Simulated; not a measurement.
# KBr from its elements: all-electron against pseudopotential results

```
CELL_PARAMETERS angstrom
3.97580 0.00000 0.00000
0.00000 3.97580 0.00000
0.00000 0.00000 3.97580
ATOMIC_POSITIONS crystal
K 0.00000 0.00000 0.00000
Br 0.50000 0.50000 0.50000
```

The cell comes from a relaxation on PAW files under the same functional, begun from a database entry that needn't be the ground state.

Computed with an electronic-structure code; functional r²SCAN, scalar-relativistic. Settings: a Γ-centred 7×7×7 k mesh, Fermi–Dirac smearing of 0.02 eV, no spin polarisation. Methods: LAPW: all electrons, basis error target 0.5 meV/atom; PAW: frozen-core files, cutoff 500 eV; crystal datasets: all electrons, by PAW datasets that the program makes for each cell.

The elements are taken as Br solid Br2, K bcc, each relaxed on PAW files under the same functional and computed by the same method as the compound; zero-point and thermal terms are left out. The functional lacks long-range dispersion, which matters for the layered or molecular reference states.

The PAW files were made under PBE.

(1) Give the formation energy by each method, with the residual pressure at this cell and the LAPW gap.

(2) Give the LAPW value for one formula unit in kJ/mol.

## Answers

(1) 

| method | ΔE(formation) (eV/atom) | P at this cell (GPa) | gap (eV) |
| --- | --- | --- | --- |
| LAPW | -1.935 | -0.01 | 4.77 |
| PAW | -1.936 | 0.00 | – |
| crystal datasets | -1.935 | -0.01 | – |

(2) -1.935 eV/atom × 2 atoms × 96.485 kJ/(mol·eV) = -373.4 kJ/mol, at zero temperature and without zero-point motion.

Cost: 3 timed runs behind this (inputs of 2 atoms) needed 4.9 to 10 s of wall time each, on one thread of Intel Xeon Platinum 8259CL (Skylake/Cascade Lake). Launch command: `dft run input.yaml --threads 1 --pin off --max-ram 2048MiB --backend cpu --events-out ev --progress --plain --runs-dir out`. The hosts were shared, so the times are rough. The program was a development build.
